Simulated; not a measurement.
Computed with DFT PBE, scalar-relativistic, plane waves, PAW. Cutoff 420 eV, Γ-centred meshes of about 0.25 Å⁻¹ or finer for metals and 0.3 Å⁻¹ for insulators (2π included), Gaussian smearing. No spin polarisation.

Relaxed structures of Ti3AlB3, with energies over the first row. Coordination counts B atoms around Al and Ti (those within 1.25 times the shortest such distance or 1.15 times the sum of covalent radii; a plus sign parts nearer from farther groups; the shortest distance is added where it is long for a bond; a slash parts the counts of unlike sites).

| # | form | sites | V (Å³/atom) | coordination | ΔE (meV/atom) |
| --- | --- | --- | --- | --- | --- |
| 1 | P-3m1 | Ti 2d, 2c, 2c; Al 2d; B 2d, 2d, 2d | 11.8 | Ti 6/12/13 from 6.2 Å, Al 1+3 from 3.8 Å | 0 |
| 2 | P4/mmm | Ti 2h, 1a; Al 1b; B 2g, 1c | 12.6 | Ti 5/6, Al 2 | 402 |

A further structure, relaxed alike:

```xyz
7
Lattice="3.0872 0.0000 0.0000 -1.5436 2.6736 0.0000 0.0000 0.0000 10.2856" Properties=species:S:1:pos:R:3 pbc="T T T"
Ti    0.0000    1.7824    3.2283
Ti    1.5436    0.8912    5.7414
Ti    0.0000    1.7824    0.0575
Al    0.0000    0.0000    8.0899
B     0.0000    0.0000    4.5540
B     1.5436    0.8912    1.6016
B     0.0000    0.0000    1.5979
```

**Question.** Where does it fall in the ranking, and at what energy?

**Answer.** It falls between rows 1 and 2, 139 meV/atom above row 1, with space group P3m1 (No. 156) and 12.1 Å³/atom. Counting B atoms around Al and Ti, this cell has Ti 3/6/9, Al 2+3 from 3.5 Å and row 1 has Ti 6/12/13 from 6.2 Å, Al 1+3 from 3.8 Å. This cell and row 1 both hold B–B nets. Ti on its first site is surrounded by 3 B at 2.22 Å and 6 B at 2.41–2.42 Å; around Ti on its second site lie 3 B at 2.14 Å and 3 Al at 2.95 Å; Al has 6 Ti at 2.87–2.95 Å and 6 Al at 3.09 Å; around B on its first site lie 6 Ti at 2.14–2.22 Å; 3 more sites not described.

Trial moments fell under 0.15 μB along the way in P-3m1, P3m1 and P4/mmm; another start might hold them. With atoms moved at random, row 1 came back. Row 2 and the further cell had no clear such test and can be saddle points.

Wall times, where recorded: PBE single point (3 runs, 7 to 14 atoms), 9.1 to 14 s each on one thread; PBE cell relaxation (3 runs, 7 to 14 atoms), 40 to 88 s each on one thread; PBE phonon run, 6.8 min on 3 threads. They ran on Intel Xeon Platinum 8488C (Sapphire Rapids). Launch command of the longest: `dft run input.yaml --threads 3 --pin off --max-ram 7680MiB --backend cpu --events-out ev --progress --plain --runs-dir out`. This isn't a like-for-like benchmark. The hosts were shared, and the program was a development build.
